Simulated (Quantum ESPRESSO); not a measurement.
ReS2:

```
CELL_PARAMETERS angstrom
0.00000 2.97198 2.97198
2.97198 0.00000 2.97198
2.97198 2.97198 0.00000
ATOMIC_POSITIONS crystal
Re 0.00000 0.00000 0.00000
S 0.25000 0.25000 0.25000
S 0.75000 0.75000 0.75000
```

Measurements of this composition are mostly on another form, of space group No. 2.

Base run:

* Program: Quantum ESPRESSO 7.5
* Functional: RPBE
* Potentials or basis: SPMS 1.0 PBE
* Cutoff: 884 eV
* Density cutoff: 3537 eV
* k mesh: 6 × 6 × 6
* Occupations: gaussian, width 0.05 eV
* Spin: collinear spin, ferromagnetic start
* Starting moments: [3.0, 0.0, 0.0] μB
* Hubbard terms: Re d U = 5 eV

Its results: band gap on the k mesh none (metal or under the smearing width); pressure 15.1 GPa; net moment 2.97 μB per cell; site moments Re +2.54; S -0.18 μB.

**Question.** After a change of settings the same cell gave: band gap on the k mesh none (metal or under the smearing width); pressure 6.5 GPa; net moment 2.94 μB per cell; site moments Re +2.43; S -0.14 μB. Which change was it?
A. functional from RPBE to PBEsol
B. functional from RPBE to revPBE
C. functional from RPBE to PBE
D. functional from RPBE to PW91

**Answer.** A.

PBEsol binds more tightly than RPBE, so the same cell stands under less pressure.

Caveats: the potentials were made for another functional, which shifts forces and pressure.

Wall time of the runs with 3 atoms in the input: RPBE+U single point, 32 s; revPBE+U single point, 36 s; PBEsol+U single point, 37 s; PBE+U single point, 37 s; PW91+U single point, 40 s. They ran on 2 MPI ranks of Intel Xeon Platinum 8259CL (Skylake/Cascade Lake). Launch command: `OMP_NUM_THREADS=1 mpirun -n 2 pw.x -nk 2 -in pw.in > pw.out`. This isn't a like-for-like benchmark. The hosts were shared, so the times are rough.
